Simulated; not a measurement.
# ZnHg: relaxed-ion elastic tensor

All numbers below come from DFT PBE, scalar-relativistic, plane waves, PAW. Cutoff 420 eV, 15×15×15 k-points (Γ-centred), Fermi-Dirac smearing of 0.15 eV. No spin polarisation.

Relaxed structure:
```
CELL_PARAMETERS angstrom
1.71457 0.98991 4.13964
-1.71457 0.98991 4.13964
0.00000 -1.97982 4.13964
ATOMIC_POSITIONS crystal
Zn 0.50000 0.50000 0.50000
Hg 0.00000 0.00000 0.00000
```

This structure is a trial: an element of a database structure was replaced and the cell relaxed, so another structure or a mixture of phases may lie lower. In a metal, frequencies and elastic constants depend on the k mesh and the smearing, soft modes and shear constants most. Spin–orbit coupling is left out, which can shift energies with elements as heavy as these.

Question: Give the relaxed-ion elastic constants (GPa, Voigt order xx yy zz yz xz xy, on the axes of the cell above).

Answer:
```
34.8 31.2 43.6 -1.9  0.0  0.0
31.2 34.8 43.6  1.9  0.0  0.0
43.6 43.6 78.0  0.0  0.0  0.0
-1.9  1.9  0.0 14.2  0.0  0.0
 0.0  0.0  0.0  0.0 14.2 -1.9
 0.0  0.0  0.0  0.0 -1.9  1.8
```

Question: Is the crystal stable against homogeneous strain?

Answer: Too close to call: the least eigenvalue is 1.5 GPa, within what the k mesh leaves open in a metal.

Cost: the PBE elastic-constant run behind this (2 atoms in its input) took 8 min of wall time on one thread (processor not recorded). The program was a development build.
